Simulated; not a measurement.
**H started on an O site in orthorhombic Pca2_1 HfO2, 96 atoms, charge +1**

Method: DFT, PBEsol, PAW, plane waves.

Command:

```sh
dft run in.yaml --threads 8 --pin off --max-ram 118750MiB --runs-dir r --events-out ev --progress --plain --backend cuda --devices 0, --max-vram 170GiB
```

The input less its lattice and atoms:

```yaml
crystal:
  symmetry: { detect: false }
kpoints:
  mp_grid: { grid: [1, 1, 1], shift: [0.25, 0.25, 0.25] }
hamiltonian:
  xc: pbesol
total_charge: 1
scf:
  occupations: { method: fermi_dirac, width: 0.01 }
relax:
  f_tol: 0.03
  max_steps: 80
  escape_saddle: false
  adjacent_minimum: "off"
output:
  forces: true
  eigenvalues: true
  populations: true
  charged_corrections: { epsilon: 28 }
```

Start:

```xyz
96
Lattice="10.4566 0.0000 0.0000 0.0000 10.0346 0.0000 0.0000 0.0000 10.0831" Properties=species:S:1:pos:R:3 pbc="T T T"
Hf    0.1874    1.3004    1.2447
Hf    0.1577    1.3421    6.3245
Hf    0.1518    6.3678    1.2301
Hf    0.1751    6.3554    6.2843
Hf    5.3936    1.3534    1.2497
Hf    5.4100    1.3392    6.2946
Hf    5.3948    6.3516    1.2316
Hf    5.3842    6.3820    6.2783
Hf    5.0327    3.6434    3.7486
Hf    5.0809    3.7034    8.8092
Hf    5.0443    8.7054    3.7711
Hf    5.0445    8.6985    8.8351
Hf   10.3053    3.6689    3.7750
Hf   10.3107    3.6611    8.7918
Hf   10.2777    8.7042    3.7741
Hf   10.2740    8.6607    8.7895
Hf    2.8144    3.6948    1.2401
Hf    2.7817    3.6500    6.2896
Hf    2.8260    8.6921    1.2509
Hf    2.7818    8.6919    6.3102
Hf    7.9977    3.6659    1.2333
Hf    8.0382    3.6814    6.2727
Hf    7.9783    8.6840    1.2357
Hf    7.9849    8.6914    6.2670
Hf    2.4186    1.3561    3.7512
Hf    2.4338    1.3399    8.8369
Hf    2.4107    6.2954    3.8161
Hf    2.4516    6.3594    8.8259
Hf    7.6843    1.3279    3.7706
Hf    7.6507    1.3382    8.8172
Hf    7.6603    6.3640    3.7852
Hf    7.6783    6.3726    8.8500
O     1.9234    0.3579    0.5463
O     1.8829    0.4045    5.6244
O     1.8885    5.3919    0.5736
O     1.9451    5.3568    5.5862
O     7.1292    0.3583    0.5460
O     7.1447    0.3607    5.6121
O     7.1552    5.3676    0.5603
O     7.1844    5.3661    5.5889
O     3.2791    4.6520    3.0517
O     3.3157    4.6204    8.1135
O     3.2727    9.6392    3.0401
O     3.3141    9.6498    8.1256
O     8.5581    4.6699    3.0837
O     8.5326    4.6807    8.1555
O     8.5815    9.6564    3.0502
O     8.5509    9.6680    8.1458
O     4.5503    4.6065    0.5950
O     4.5357    4.6408    5.5662
O     4.5086    9.6894    0.5606
O     4.5070    9.6878    5.6177
O     9.8004    4.6395    0.5557
O     9.7555    4.6778    5.6003
O     9.7502    9.6791    0.5558
O     9.7685    9.6524    5.6278
O     0.6627    0.3639    3.1101
O     0.7276    0.3501    8.0935
O     0.6768    5.3845    3.1183
O     0.7055    5.3485    8.1354
O     5.9180    0.3536    3.0713
O     5.8967    0.3550    8.1143
O     5.8936    5.3947    3.0563
O     5.9415    5.4058    8.1558
O     4.0261    2.3202    2.4936
O     3.9746    2.3021    7.5195
O     4.0028    7.3431    2.5501
O     3.9782    7.3127    7.5467
O     9.2269    2.3351    2.5575
O     9.2075    2.2676    7.5390
O     9.2592    7.3003    2.5263
O     9.2357    7.3075    7.5385
O     1.3870    2.6926    2.5598
O     1.4300    2.7109    7.5313
O     1.4071    7.7682    2.5140
O     1.4323    7.7921    7.5104
O     6.6326    2.7378    2.5552
O     6.6027    2.6607    7.5882
O     6.6598    7.7614    2.5169
O     6.6496    7.7292    7.5723
O     1.2191    2.6769    5.0626
O     1.1998    2.7161   10.0784
O     1.2167    7.7630    5.0221
O     1.2241    7.7220    0.0081
O     6.4895    2.7030    0.0119
O     6.4452    7.7673    5.0581
O     6.4783    7.7220   10.0788
O     3.8398    2.3274    5.0319
O     3.8656    2.3134   10.0803
O     3.8196    7.3395    5.0732
O     3.8199    7.3195   10.0796
O     9.0880    2.3120    5.0261
O     9.0830    2.3307    0.0020
O     9.1060    7.3639    5.0486
O     9.0629    7.3465    0.0207
H     6.4639    2.7014    5.0203
```

Steps:

```csv
step,energy less the first (eV),largest force component (eV/Å)
start,0.000,1.787
1,-1.129,1.174
2,-1.628,0.376
3,-1.764,0.104
4,-1.771,0.073
5,-1.773,0.037
6,-1.773,0.025
```

End:

```
Hf O H
1.0
    10.45658    0.00000    0.00000
     0.00000   10.03455    0.00000
     0.00000    0.00000   10.08314
Hf O H
32 63 1
Direct
  0.01624 0.13339 0.12477
  0.01634 0.13353 0.62574
  0.01675 0.63345 0.12448
  0.01794 0.63528 0.62525
  0.51628 0.13326 0.12471
  0.51236 0.12889 0.62669
  0.51631 0.63367 0.12330
  0.51632 0.63355 0.62371
  0.47943 0.36930 0.37194
  0.48348 0.36656 0.87371
  0.48351 0.86464 0.37324
  0.48302 0.86564 0.87409
  0.98281 0.36666 0.37441
  0.98657 0.36633 0.87696
  0.98423 0.86526 0.37371
  0.98416 0.86637 0.87476
  0.26604 0.36475 0.12318
  0.26645 0.36556 0.62477
  0.26634 0.86619 0.12442
  0.26633 0.86513 0.62424
  0.76669 0.36680 0.12562
  0.77259 0.37345 0.63163
  0.76648 0.86611 0.12250
  0.76640 0.86774 0.62379
  0.23289 0.13292 0.37443
  0.23407 0.13280 0.87465
  0.23312 0.63413 0.37420
  0.23394 0.63346 0.87467
  0.73559 0.12908 0.37293
  0.73407 0.13487 0.87370
  0.73384 0.63459 0.37253
  0.73321 0.63610 0.87482
  0.18374 0.03527 0.05528
  0.18427 0.03564 0.55614
  0.18380 0.53495 0.05509
  0.18594 0.53584 0.55580
  0.68423 0.03687 0.05564
  0.68194 0.04127 0.55497
  0.68399 0.53586 0.05472
  0.68148 0.52965 0.54988
  0.31702 0.46370 0.30515
  0.31711 0.46426 0.80449
  0.31643 0.96360 0.30635
  0.31680 0.96405 0.80453
  0.81749 0.46592 0.30410
  0.81915 0.46651 0.80695
  0.81637 0.96393 0.30362
  0.81600 0.96585 0.80444
  0.43355 0.46424 0.05425
  0.43708 0.46022 0.55509
  0.43416 0.96465 0.05563
  0.43464 0.96068 0.55652
  0.93414 0.46338 0.05688
  0.93665 0.46606 0.55622
  0.93380 0.96427 0.05470
  0.93157 0.96739 0.55232
  0.06620 0.03518 0.30518
  0.06639 0.03544 0.80431
  0.06679 0.53560 0.30580
  0.06666 0.53620 0.80559
  0.56594 0.03586 0.30632
  0.56546 0.03642 0.80615
  0.56582 0.53664 0.30394
  0.56837 0.53464 0.80333
  0.38220 0.22981 0.24954
  0.38274 0.22939 0.75079
  0.38250 0.72891 0.24959
  0.38332 0.72887 0.74975
  0.88304 0.22894 0.25105
  0.88542 0.23137 0.75213
  0.88293 0.73056 0.24941
  0.88262 0.73194 0.74904
  0.13280 0.27038 0.25069
  0.13432 0.27009 0.75094
  0.13286 0.77012 0.25019
  0.13356 0.77031 0.75053
  0.63296 0.27189 0.25839
  0.63300 0.26963 0.74123
  0.63275 0.77097 0.24913
  0.63274 0.77038 0.74899
  0.11534 0.26899 0.50068
  0.11782 0.26917 0.00088
  0.11744 0.77053 0.50001
  0.11725 0.76981 0.00026
  0.61733 0.27077 0.99982
  0.61800 0.76966 0.50007
  0.61746 0.77049 0.99911
  0.37006 0.22830 0.49984
  0.36748 0.22953 0.99982
  0.36782 0.72798 0.49975
  0.36735 0.73055 0.99973
  0.85792 0.23587 0.50116
  0.86686 0.23024 0.00076
  0.86670 0.73040 0.50012
  0.86753 0.72970 0.99950
  0.60972 0.26294 0.49828
```

Self-consistency was reached.

Time: 8.3 s of wall time on one NVIDIA GB200 with 8 processor threads, on a host shared with other runs; peak host memory 2 GiB.

(1) How much energy did the relaxation gain, and which atom moved most?

The one k point has no symmetry partners, which can distort the end along one axis.

Results:

(1) 1.77 eV in 6 steps, from a start with small random displacements; atom 92 (O) moved 0.13 Å, the median atom 0.04 Å (drift of the whole cell removed).
